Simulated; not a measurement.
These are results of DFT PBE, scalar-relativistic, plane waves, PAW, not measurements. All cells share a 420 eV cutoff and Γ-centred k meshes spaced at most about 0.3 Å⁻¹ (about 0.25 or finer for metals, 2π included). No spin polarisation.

Each guess is relaxed in cell and atoms at zero pressure, on a coarse mesh first where it starts far from rest and then on a converged one. The steps can't lower the symmetry of the start, but it can rise. Energies are static (0 K, no zero-point motion).

Two unrelaxed guesses for Al2H3:

Guess 1.

```yaml
crystal:
  lattice:
    - [3.62905, 0.00000, 0.00000]
    - [-1.81452, 3.14285, 0.00000]
    - [0.00000, 0.00000, 4.38174]
  atoms:
    - { symbol: Al, position: [0.33333, 0.66667, 0.13800] }
    - { symbol: Al, position: [0.66667, 0.33333, 0.86200] }
    - { symbol: H, position: [0.00000, 0.00000, 0.00000] }
    - { symbol: H, position: [0.33333, 0.66667, 0.62500] }
    - { symbol: H, position: [0.66667, 0.33333, 0.37500] }
```

Guess 2.

```yaml
crystal:
  lattice:
    - [2.55655, 1.47603, 2.11617]
    - [-2.55655, 1.47603, 2.11617]
    - [0.00000, -2.95205, 2.11617]
  atoms:
    - { symbol: Al, position: [0.25500, 0.25500, 0.25500] }
    - { symbol: Al, position: [0.74500, 0.74500, 0.74500] }
    - { symbol: H, position: [0.50000, 0.24700, 0.75300] }
    - { symbol: H, position: [0.75300, 0.50000, 0.24700] }
    - { symbol: H, position: [0.24700, 0.75300, 0.50000] }
```

**Question.** Do they relax into the same structure? If not, which is lower?

**Answer.** No. Guess 2 ends lower, by 27 meV/atom. Guess 1: P-3m1 at 10.0 Å³/atom → P-3m1 (La2O3 (A sesquioxide) type) at 8.9 Å³/atom; Guess 2: R32 at 9.6 Å³/atom → R32 at 8.9 Å³/atom. Counting H atoms around Al (those within 1.25 times the shortest such distance or 1.15 times the sum of covalent radii), the end of guess 1 has Al 7 and the end of guess 2 has Al 6. End of guess 1. Conventional cell: a = 3.218 Å, c = 4.938 Å. Al has 4 H at 1.97–2.00 Å and 3 H at 2.18 Å; around H on a site of symmetry -3m lie 6 Al at 2.18 Å and 6 H at 2.59 Å; around H on a site of symmetry 3m lie 4 Al at 1.97–2.00 Å, 3 H at 2.29 Å and 3 H at 2.59 Å. End of guess 2. Conventional cell: a = 5.127 Å, c = 5.883 Å. Around Al lie 6 H at 1.94–2.03 Å; H has 4 Al at 1.94–2.03 Å, 2 H at 2.03 Å and 2 H at 2.44 Å.

Cells without such a test can be saddle points. Shaken at random and relaxed again, the end of guess 1 falls into a cell with space group Cm (No. 8), 245 meV/atom lower and the lowest form computed, so it is a saddle point or a shallow minimum. Even the lowest of the cells shown lies +0.39 eV/atom against the elements. The k mesh leaves some 4 meV/atom of noise in the energy of each metallic cell. With hydrogen, zero-point motion can shift such differences by 10 meV/atom or more. Some candidate types were left out of the draw beforehand, so a known form may be missing.
